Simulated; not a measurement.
Polymorphs of MgZn2TeSe2

Level of theory: DFT PBE, scalar-relativistic, plane waves, PAW. Settings: cutoff 420 eV, Γ-centred meshes spaced at most about 0.3 Å⁻¹, and about 0.25 Å⁻¹ or finer for metals (2π included), Gaussian smearing. No spin polarisation.

Energies over the elements count from the elements' standard structures at the same level, with no fitted energy shifts.

Temperature and zero-point effects are left out. Only the structures computed here compete, so a lower one can exist. Spin–orbit coupling, which can matter for Te, is left out. Kohn–Sham gaps at this level usually fall short of measured ones. The missing spin–orbit coupling can work the other way here. The reference forms of Se and Te are held partly by dispersion forces, which this level lacks.

Invented guesses were relaxed alike, and ends that match in structure were merged. ΔE counts from the first row. Coordination counts Se or Te atoms around Mg and Zn (for each partner element, those within 1.25 times its shortest distance or 1.15 times the sum of covalent radii, where it is the nearest in units of that sum or under 1.3; a plus sign parts groups by distance over the sum of covalent radii; the shortest distance is added where it exceeds 1.18 times the sum of covalent radii). The ends were matched against large subsets of the Crystallography Open Database and the Materials Project, so a missing match doesn't prove that a structure is unreported.

```tsv
#	reached from	type and space group	atoms	Å³/atom	coordination	ΔE (meV/atom)	gap on mesh (eV)	in databases
1	a cell proposed by chemical analogy	I-4m2 (No. 119)	6	26.6	Mg 4, Zn 4	0	1.20	no match
2	a cell proposed by chemical analogy	Cmc2_1 (No. 36)	12	26.7	Mg 4, Zn 4	22	1.61	no match
3	a cell proposed by chemical analogy	Imm2 (No. 44)	6	26.7	Mg 4, Zn 4	33	1.11	no match
4	a cell proposed by chemical analogy	P3m1 (No. 156)	6	26.8	Mg 4, Zn 4	73	0.44	no match
5	SrEuP2Pt2 type (P-3m1)	P-3m1 (No. 164)	6	21.5	Mg 6, Zn 6	217	0.00	no match
6	random cell	P-6m2 (No. 187)	6	26.1	Mg 6, Zn 1+3	271	0.00	no match
7	CeB2Rh2C type (I4/mmm)	I4/mmm (No. 139)	6	27.2	Mg 4 from 3.3 Å, Zn 5	533	0.00	no match
8	YCr2Si2C type (P4/mmm)	P4/mmm (No. 123)	6	26.1	Mg 2, Zn 2+4	785	0.00	no match
9	DyCr2Si2C type (P4/mmm)	P4/mmm (No. 123)	6	27.9	Mg 2, Zn 4 from 3.1 Å	913	0.00	no match
```

The lowest: Space group I-4m2 (No. 119), tetragonal, a = 4.233 Å, c = 17.840 Å. Mg has 4 Se at 2.59 Å; Zn is surrounded by 2 Se at 2.52 Å and 2 Te at 2.64 Å; Te has 4 Zn at 2.64 Å; Se has 2 Zn at 2.52 Å and 2 Mg at 2.59 Å. Its energy over the elements is −0.793 eV/atom. A negative formation energy is needed for stability but isn't enough: competing phases decide. An observed structure of this formula, if there is one, may be missing.

```
Mg Zn Te Se
1.0
    -2.11654    2.11654    8.92016
     2.11654   -2.11654    8.92016
     2.11654    2.11654   -8.92016
Mg Zn Te Se
1 2 1 2
Cartesian
  0.0000 0.0000 0.0000
  0.0000 0.0000 11.7956
  0.0000 0.0000 6.0448
  2.1165 0.0000 4.4601
  0.0000 2.1165 1.5010
  0.0000 2.1165 7.4192
```

The second: Space group Cmc2_1 (No. 36), orthorhombic, a = 12.775 Å, b = 7.308 Å, c = 6.859 Å. Mg has 2 Se at 2.60 Å and 2 Te at 2.81 Å; Zn has 3 Se at 2.49–2.50 Å and 1 Te at 2.67 Å; Te has 2 Zn at 2.67 Å and 2 Mg at 2.81 Å; Se is surrounded by 3 Zn at 2.49–2.50 Å and 1 Mg at 2.60 Å. Counting Se or Te atoms around Mg and Zn, the first and the second both have Mg 4, Zn 4. Cells relaxed within their symmetry can be saddle points.

```
CELL_PARAMETERS angstrom
6.38736 -3.65386 0.00000
6.38736 3.65386 0.00000
0.00000 0.00000 6.85853
ATOMIC_POSITIONS crystal
Mg 0.80957 0.19043 0.52059
Mg 0.19043 0.80957 0.02059
Zn 0.16630 0.48068 0.48851
Zn 0.51932 0.83370 0.48851
Zn 0.83370 0.51932 0.98851
Zn 0.48068 0.16630 0.98851
Te 0.18482 0.81518 0.61125
Te 0.81518 0.18482 0.11125
Se 0.48309 0.16448 0.62407
Se 0.83552 0.51691 0.62407
Se 0.16448 0.48309 0.12407
Se 0.51691 0.83552 0.12407
```

Some structure types and database cells were kept out of the candidates from the start, so a known form may be missing.
